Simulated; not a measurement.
The elements of this relaxed trial crystal are hidden behind letters.

```
lattice vectors (Å)
   5.2296    0.0000    0.0000
  -2.6148    4.5289    0.0000
   0.0000    0.0000    2.6575
fractional positions
X 0.3333 0.6667 0.0000
X 0.6667 0.3333 0.0000
Z 0.0000 0.0000 0.5000
Q 0.0000 0.0000 0.0000
```

Level of theory: DFT PBE, scalar-relativistic, plane waves, PAW. Settings of the last relaxation (4-atom cell): 420 eV, 12×12×18 k points, Gaussian smearing of 0.10 eV, no spin polarisation.

| Quantity | Value |
| --- | --- |
| Space group | P6/mmm (No. 191) |
| Conventional cell | a = 5.230 Å, c = 2.657 Å |
| Volume per atom | 15.74 Å³ |
| Density | 2.08 g/cm³ |
| Formation energy | +0.28 eV/atom |
| Gap on the 12×12×18 mesh of the 4-atom cell | 0 eV (a metal) |

Energies are uncorrected and count from the elements' standard states at the same level.

Q: X is a p-block element of period 3, Z is a p-block element of period 2 and Q is a p-block element of period 2. Which elements are they?

A: X = Al, Z = B, Q = N, so the formula is Al2BN. Density times volume gives a mean mass of 2.08 × 15.74/1.6605 = 19.7 u per atom, and this set has 19.7 u. Al is surrounded by 2 Al at 2.66 Å, 3 N at 3.02 Å, 3 Al at 3.02 Å and 6 B at 3.30 Å; around B lie 2 N at 1.33 Å, 2 B at 2.66 Å and 12 Al at 3.30 Å; N is surrounded by 2 B at 1.33 Å, 2 N at 2.66 Å and 6 Al at 3.02 Å. Swapping B and N leaves the mass as it is, so only the distances can place them.

Symmetry constrained the relaxation, so the result can be a saddle point. Another cell of Al2BN relaxed alike, in P4/mmm, lies 283 meV/atom lower, so this cell isn't the stable form at this level.

Wall times with 4 atoms in the input, where recorded: PBE single point (3 runs), 1.3 to 6.6 s each; PBE cell relaxation (4 runs), 6.5 to 65 s each. They ran on one thread of Arm Neoverse V1. Launch command: `dft run input.yaml --threads 1 --pin off --max-ram 2560MiB --backend cpu --events-out ev --progress --plain --runs-dir out`. Each time covers all that its run computed. The hosts were shared, and the program was a development build.
